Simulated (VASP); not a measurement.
# CaO in VASP: relaxation of the atoms with PBE+D3(BJ)

Aim: the relaxation of the atoms of CaO with PBE+D3(BJ).

All numbers are computed with VASP 6.6.1; they aren't measurements. Logs are shortened: lines on timing, memory, paths and dates and some standing lists are left out, and cuts for length are marked.

### 1 Starting point

The cell holds a slab with vacuum, 16 atoms: a = 3.387 Å, b = 4.791 Å, c = 25.856 Å, α = 90.00°, β = 90.00°, γ = 90.00°.

The cell was built by a generator and needn't be a form met in nature.

### 2 Relaxation of the atoms, PBE+D3(BJ)

The input, INCAR:

```
SYSTEM = CaO
PREC = Accurate ; ENCUT = 520
EDIFF = 1E-6 ; ISMEAR = 0
SIGMA = 0.03 ; LREAL = .False.
LASPH = .True. ; NELM = 120
ALGO = Normal ; ISIF = 2
LWAVE = .False. ; LCHARG = .False.
LDIPOL = .True. ; IDIPOL = 3
DIPOL = 0.5 0.5 0.500 ; GGA = PE
IVDW = 12 ; IBRION = 2
NSW = 90 ; EDIFFG = -0.01
KPAR = 4
```

The input, KPOINTS:

```
regular mesh
0
Gamma
  8 6 1
  0 0 0
```

The input, POSCAR:

```
CaO
1.0
    3.3874091600      0.0000000000      0.0000000000
    0.0000000000      4.7905200000      0.0000000000
    0.0000000000      0.0000000000     25.8559356800
Ca O
8 8
Direct
    0.0000000000      0.0000000000      0.2707308700
    0.5000000000      0.5000000000      0.3362368900
    0.0000000000      0.0000000000      0.4017429100
    0.5000000000      0.5000000000      0.4672489300
    0.0000000000      0.0000000000      0.5327510700
    0.5000000000      0.5000000000      0.5982570900
    0.0000000000      0.0000000000      0.6637631100
    0.5000000000      0.5000000000      0.7292691300
    0.0000000000      0.5000000000      0.2707308700
    0.5000000000      0.0000000000      0.3362368900
    0.0000000000      0.5000000000      0.4017429100
    0.5000000000      0.0000000000      0.4672489300
    0.0000000000      0.5000000000      0.5327510700
    0.5000000000      0.0000000000      0.5982570900
    0.0000000000      0.5000000000      0.6637631100
    0.5000000000      0.0000000000      0.7292691300
```

Potentials or basis: VASP PAW PBE potentials, release 64 (Ca_sv, O).

Started as:

```bash
> cat potpaw_PBE.64/Ca_sv/POTCAR potpaw_PBE.64/O/POTCAR > POTCAR
> mpirun -np 4 vasp_std > vasp.out
```

OUTCAR:

```text
SYSTEM = CaO
   PREC = Accurate
   ENCUT = 520
   EDIFF = 1E-6
   ISMEAR = 0
   LREAL = .False.
   LASPH = .True.
   NELM = 120
   ISIF = 2
   GGA = PE
   IVDW = 12
   IBRION = 2
   NSW = 90
   EDIFFG = -0.01
 IVDW          = 12

 ion  position               nearest neighbor table
   1  0.000  0.000  0.271-   9 2.40   9 2.40  10 2.40  10 2.40
   2  0.500  0.500  0.336-  10 2.40  10 2.40  11 2.40   9 2.40   9 2.40  11 2.40
   3  0.000  0.000  0.402-  11 2.40  11 2.40  12 2.40  12 2.40  10 2.40  10 2.40
   4  0.500  0.500  0.467-  13 2.40  13 2.40  12 2.40  12 2.40  11 2.40  11 2.40
   5  0.000  0.000  0.533-  12 2.40  12 2.40  13 2.40  13 2.40  14 2.40  14 2.40
   6  0.500  0.500  0.598-  14 2.40  14 2.40  13 2.40  13 2.40  15 2.40  15 2.40
   7  0.000  0.000  0.664-  15 2.40  15 2.40  16 2.40  14 2.40  14 2.40  16 2.40
   8  0.500  0.500  0.729-  16 2.40  16 2.40  15 2.40  15 2.40
   9  0.000  0.500  0.271-   1 2.40   1 2.40   2 2.40   2 2.40
  10  0.500  0.000  0.336-   2 2.40   2 2.40   3 2.40   1 2.40   1 2.40   3 2.40
  11  0.000  0.500  0.402-   3 2.40   3 2.40   4 2.40   4 2.40   2 2.40   2 2.40
  12  0.500  0.000  0.467-   5 2.40   5 2.40   4 2.40   4 2.40   3 2.40   3 2.40
  13  0.000  0.500  0.533-   4 2.40   4 2.40   5 2.40   5 2.40   6 2.40   6 2.40
  14  0.500  0.000  0.598-   6 2.40   6 2.40   5 2.40   5 2.40   7 2.40   7 2.40
  15  0.000  0.500  0.664-   7 2.40   7 2.40   8 2.40   6 2.40   6 2.40   8 2.40
  16  0.500  0.000  0.729-   8 2.40   8 2.40   7 2.40   7 2.40

  LATTYP: Found a simple orthorhombic cell.
 ALAT       =     3.3874091600
 B/A-ratio  =     1.4142135696
 C/A-ratio  =     7.6329532273

  Lattice vectors:

 A1 = (   3.3874091600,   0.0000000000,   0.0000000000)
 A2 = (   0.0000000000,   4.7905200000,   0.0000000000)
 A3 = (   0.0000000000,   0.0000000000,  25.8559356800)

Analysis of symmetry for initial positions (statically):
=====================================================================
 Subroutine PRICEL returns:
 Original cell was already a primitive cell.

 Routine SETGRP: Setting up the symmetry group for a
 simple orthorhombic supercell.

 Subroutine GETGRP returns: Found  8 space group operations
 (whereof  4 operations were pure point group operations)
 out of a pool of  8 trial point group operations.

The static configuration has the point symmetry C_2v.
 The point group associated with its full space group is D_2h.

Analysis of symmetry for dynamics (positions and initial velocities):
=====================================================================
 Subroutine PRICEL returns:
 Original cell was already a primitive cell.

 Routine SETGRP: Setting up the symmetry group for a
 simple orthorhombic supercell.

 Subroutine GETGRP returns: Found  8 space group operations
 (whereof  4 operations were pure point group operations)
 out of a pool of  8 trial point group operations.

The dynamic configuration has the point symmetry C_2v.
 The point group associated with its full space group is D_2h.

 Subroutine INISYM returns: Found  8 space group operations
 (whereof  4 operations are pure point group operations),
 and found     1 'primitive' translations

----------------------------------------------------------------------------------------

                                     Primitive cell

  volume of cell :     419.5759

  direct lattice vectors                    reciprocal lattice vectors
     3.387409160  0.000000000  0.000000000     0.295210868  0.000000000  0.000000000
     0.000000000  4.790520000  0.000000000     0.000000000  0.208745606  0.000000000
     0.000000000  0.000000000 25.855935680     0.000000000  0.000000000  0.038675839

  length of vectors
     3.387409160  4.790520000 25.855935680     0.295210868  0.208745606  0.038675839

  position of ions in fractional coordinates (direct lattice)
     0.000000000  0.000000000  0.270730870
     0.500000000  0.500000000  0.336236890
     0.000000000  0.000000000  0.401742910
     0.500000000  0.500000000  0.467248930
     0.000000000  0.000000000  0.532751070
     0.500000000  0.500000000  0.598257090
[... 8 lines left out ...]
     0.000000000  0.500000000  0.663763110
     0.500000000  0.000000000  0.729269130

  ion indices of the primitive-cell ions
   primitive index   ion index
                 1           1
                 2           2
                 3           3
                 4           4
                 5           5
                 6           6
[... 8 lines left out ...]
                15          15
[... 49 lines left out ...]
  0.500000  0.500000  0.000000      1.000000
   k-points           NKPTS =     20   k-points in BZ     NKDIM =     20   number of bands    NBANDS=     76
   number of dos      NEDOS =    301   number of ions     NIONS =     16
   total plane-waves  NPLWV = 193536
   dimension x,y,z NGX =    28 NGY =   36 NGZ =  192
   dimension x,y,z NGXF=    56 NGYF=   72 NGZF=  384
   ions per type =               8   8
   NGX,Y,Z   is equivalent  to a cutoff of  13.74, 12.49, 12.35 a.u.
   NGXF,Y,Z  is equivalent  to a cutoff of  27.48, 24.99, 24.69 a.u.
 SYSTEM =  CaO
   PREC   = accura    normal or accurate (medium, high low for compatibility)
   ISTART =      0    job   : 0-new  1-cont  2-samecut
   ICHARG =      2    charge: 1-file 2-atom 10-const
   ISPIN  =      1    spin polarized calculation?
   LNONCOLLINEAR =      F non collinear calculations
   LSORBIT =      F    spin-orbit coupling
   LASPH  =      T    aspherical Exc in radial PAW
   ENCUT  =  520.0 eV  38.22 Ry    6.18 a.u.   6.30  8.91 48.07*2*pi/ulx,y,z
   NELM   =    120;   NELMIN=  2; NELMDL= -5     # of ELM steps
   EDIFF  = 0.1E-05   stopping-criterion for ELM
   LREAL  =      F    real-space projection
   EDIFFG = -.1E-01   stopping-criterion for IOM
   NSW    =     90    number of steps for IOM
   IBRION =      2    ionic relax: 0-MD 1-quasi-New 2-CG
   NFREE  =      1    steps in history (QN), initial steepest desc. (CG)
   ISIF   =      2    stress and relaxation
   ISYM   =      2    0-nonsym 1-usesym 2-fastsym
   POTIM  = 0.5000    time-step for ionic-motion
   TEBEG  =    0.0;   TEEND  =   0.0 temperature during run
   PSTRESS=    0.0 pullay stress
   NELECT =     128.0000    total number of electrons
   NUPDOWN=      -1.0000    fix difference up-down
   EMIN   =  10.00;   EMAX   =-10.00  energy-range for DOS
   EFERMI =   0.00;   METHOD = LEGACY
   ISMEAR =     0;   SIGMA  =   0.03  broadening in eV -4-tet -1-fermi 0-gaus
   EFERMI_NEDOS =   21; number of points for ismear=-14 and -15
   IALGO  =     38    algorithm
   IMIX   =      4    mixing-type and parameters
     AMIX     =   0.40;   BMIX     =  1.00
     AMIX_MAG =   1.60;   BMIX_MAG =  1.00
  volume/ion in A,a.u.               =      26.22       176.96
  Fermi-wavevector in a.u.,A,eV,Ry     =   1.102067  2.082604 16.524976  1.214551
  Thomas-Fermi vector in A             =   2.238504
   LORBIT       =      0    0 simple, 1 ext, 2 COOP (PROOUT), +10 PAW based schemes
   GGA     = PE    functional components
   LHFCALC =     F    Hartree Fock is set to
   AEXX    =    0.0000 exact exchange contribution
   IVDW    =    12    specifies the selected vdW correction
   LEPSILON=     F    determine dielectric tensor
   LRPA    =     F    only Hartree local field effects (RPA)
 conjugate gradient relaxation of ions
 non-spin polarized calculation
 Gauss-broadening in eV      SIGMA  =   0.03
  energy-cutoff  :      520.00
  volume of cell :      419.58
 maximum number of plane-waves:     11366
 NGX is ok and might be reduce to    28
   NGX = 13   NGY = 17   NGZ = 97

--------------------------------------- Ionic step        1  -------------------------------------------

 number of electron     127.9999961 magnetization

 Free energy of the ion-electron system (eV)
  ---------------------------------------------------
  ext. energy  EPLUGINS =         0.00000000
  ---------------------------------------------------
  free energy    TOTEN  =       -99.11929696 eV

  energy without entropy =      -99.11929696  energy(sigma->0) =      -99.11929696

------------------------ aborting loop because EDIFF is reached ----------------------------------------

 Edisp (eV)   -3.61531

 E8    (eV) :    -1.6533
[... 147 lines left out ...]
  FREE ENERGIE OF THE ION-ELECTRON SYSTEM (eV)
  ---------------------------------------------------
  free  energy   TOTEN  =      -103.0066492254 eV

  energy  without entropy=     -103.0066492254  energy(sigma->0) =     -103.00664923

 vacuum level on the upper side and lower side of the slab       (xc-potential included)         0.000         0.000

 E-fermi :  -0.0179     XC(G=0):  -6.1238

 val. band max:       -0.1463496399   @ k =   0.0000   0.0000   0.0000
 cond. band min:       2.0609384316   @ k =   0.0000   0.0000   0.0000
 fundamental gap:      2.2072880715
 Fermi energy:        -0.0179069126

 k-point     1 :       0.0000    0.0000    0.0000
  band No.  band energies     occupation
      1     -39.3036      2.00000
      2     -39.3036      2.00000
      3     -38.5049      2.00000
      4     -38.4985      2.00000
      5     -38.2687      2.00000
      6     -38.2092      2.00000
[... 1569 lines left out ...]
     75       5.9171      0.00000
     76       5.9171      0.00000

 dipolmoment           0.000000      0.000000     -0.000000 electrons x Angstroem

[... ionic steps 4 to 11 ...]

--------------------------------------- Ionic step       12  -------------------------------------------

 number of electron     127.9999963 magnetization

------------------------ aborting loop because EDIFF is reached ----------------------------------------
[... 103 lines left out ...]
--------------------------------------- Ionic step       14  -------------------------------------------

 number of electron     127.9999963 magnetization

 dipolmoment           0.000000      0.000000      0.000000 electrons x Angstroem

 Free energy of the ion-electron system (eV)
  ---------------------------------------------------
  ext. energy  EPLUGINS =         0.00000000
  ---------------------------------------------------
  free energy    TOTEN  =       -99.40151330 eV

  energy without entropy =      -99.40151330  energy(sigma->0) =      -99.40151330

 E-fermi :   0.0362     XC(G=0):  -6.0971

 val. band max:       -0.1481841171   @ k =   0.0000   0.0000   0.0000
 cond. band min:       2.0681767835   @ k =   0.0000   0.0000   0.0000
 fundamental gap:      2.2163609006
 Fermi energy:         0.0362151034

 k-point     1 :       0.0000    0.0000    0.0000
  band No.  band energies     occupation
      1     -39.3021      2.00000
      2     -39.3021      2.00000
      3     -38.5031      2.00000
      4     -38.4969      2.00000
      5     -38.2564      2.00000
      6     -38.1960      2.00000
[... 1569 lines left out ...]
     75       5.9207      0.00000
     76       5.9207      0.00000

------------------------ aborting loop because EDIFF is reached ----------------------------------------

 vacuum level on the upper side and lower side of the slab       (xc-potential included)        -0.004        -0.004

 Edisp (eV)   -3.61995

 E8    (eV) :    -1.6552

  FORCE on cell =-STRESS in cart. coord.  units (eV):
  Direction    XX          YY          ZZ          XY          YZ          ZX
  --------------------------------------------------------------------------------------
  -------------------------------------------------------------------------------------
  Total       5.00780    -7.61750    -0.51216     0.00000     0.00000     0.00000
  in kB      19.12260   -29.08789    -1.95571     0.00000     0.00000     0.00000
  external pressure =       -3.97 kB  Pullay stress =        0.00 kB
[... 31 lines left out ...]
  FREE ENERGIE OF THE ION-ELECTRON SYSTEM (eV)
  ---------------------------------------------------
  free  energy   TOTEN  =      -103.0214604684 eV

  energy  without entropy=     -103.0214604684  energy(sigma->0) =     -103.02146047

 reached required accuracy - stopping structural energy minimisation

 vacuum level on the upper side and lower side of the slab         3.471         3.471
```

It took 17 min on 4 MPI ranks of Intel Xeon 6975P-C (Granite Rapids), shared host; peak memory 0.8 GiB.

What came out:

```
Free energy                  : -103.0215 eV
Energy gained by relaxing    : 17.9 meV/atom
Ionic steps                  : 14
Largest force after relaxing : 0.009 eV/Å
Band gap on the k mesh       : 2.22 eV, direct
Dispersion energy per atom   : -0.226 eV
```

Forces in eV/Å, atoms in the order of the input:
```
Ca   0.000  0.000  0.001
Ca   0.000  0.000  0.005
Ca   0.000  0.000  0.002
Ca   0.000  0.000 -0.009
Ca   0.000  0.000  0.009
Ca   0.000  0.000 -0.002
Ca   0.000  0.000 -0.005
Ca   0.000  0.000 -0.001
O    0.000  0.000  0.007
O    0.000  0.000  0.008
O    0.000  0.000 -0.002
O    0.000  0.000  0.002
O    0.000  0.000 -0.002
O    0.000  0.000  0.002
O    0.000  0.000 -0.008
O    0.000  0.000 -0.007
```

Step by step:
```tsv
step	energy change (eV)	largest force (eV/Å)	pressure (GPa)
1	0.0000	0.8979	-1.34
2	-0.1750	0.5271	-1.08
3	-0.2720	0.2259	-0.50
4	-0.2819	0.1072	-0.44
5	-0.2822	0.1155	-0.42
6	-0.2856	0.0364	-0.42
7	-0.2858	0.0642	-0.42
8	-0.2865	0.0346	-0.42
9	-0.2867	0.0263	-0.42
10	-0.2867	0.0282	-0.42
11	-0.2868	0.0181	-0.41
12	-0.2868	0.0189	-0.41
13	-0.2868	0.0102	-0.40
14	-0.2869	0.0093	-0.40
```

Final structure:
```yaml
crystal:
  lattice:
    - [3.38741, 0.00000, 0.00000]
    - [0.00000, 4.79052, 0.00000]
    - [0.00000, 0.00000, 25.85594]
  atoms:
    - { symbol: Ca, position: [0.00000, 0.00000, 0.27355] }
    - { symbol: Ca, position: [0.50000, 0.50000, 0.33310] }
    - { symbol: Ca, position: [0.00000, 0.00000, 0.40222] }
    - { symbol: Ca, position: [0.50000, 0.50000, 0.46672] }
    - { symbol: Ca, position: [0.00000, 0.00000, 0.53328] }
    - { symbol: Ca, position: [0.50000, 0.50000, 0.59778] }
    - { symbol: Ca, position: [0.00000, 0.00000, 0.66690] }
    - { symbol: Ca, position: [0.50000, 0.50000, 0.72645] }
    - { symbol: O, position: [0.00000, 0.50000, 0.27464] }
    - { symbol: O, position: [0.50000, 0.00000, 0.33225] }
    - { symbol: O, position: [0.00000, 0.50000, 0.40300] }
    - { symbol: O, position: [0.50000, 0.00000, 0.46599] }
    - { symbol: O, position: [0.00000, 0.50000, 0.53401] }
    - { symbol: O, position: [0.50000, 0.00000, 0.59700] }
    - { symbol: O, position: [0.00000, 0.50000, 0.66775] }
    - { symbol: O, position: [0.50000, 0.00000, 0.72535] }
```

Levels at points of the mesh, in eV from the valence-band top:
| k point | band 62 | band 63 | band 64 | band 65 | band 66 | band 67 |
| --- | --- | --- | --- | --- | --- | --- |
| (0.00, 0.00, 0.00) | -0.40 | -0.01 | 0.00 | 2.22 | 2.26 | 3.30 |
| (0.50, 0.00, 0.00) | -0.45 | -0.29 | -0.29 | 3.24 | 3.24 | 3.81 |
| (0.00, 0.50, 0.00) | -0.64 | -0.15 | -0.15 | 2.95 | 2.95 | 4.00 |
| (0.50, 0.50, 0.00) | -0.92 | -0.50 | -0.50 | 4.08 | 4.08 | 5.47 |
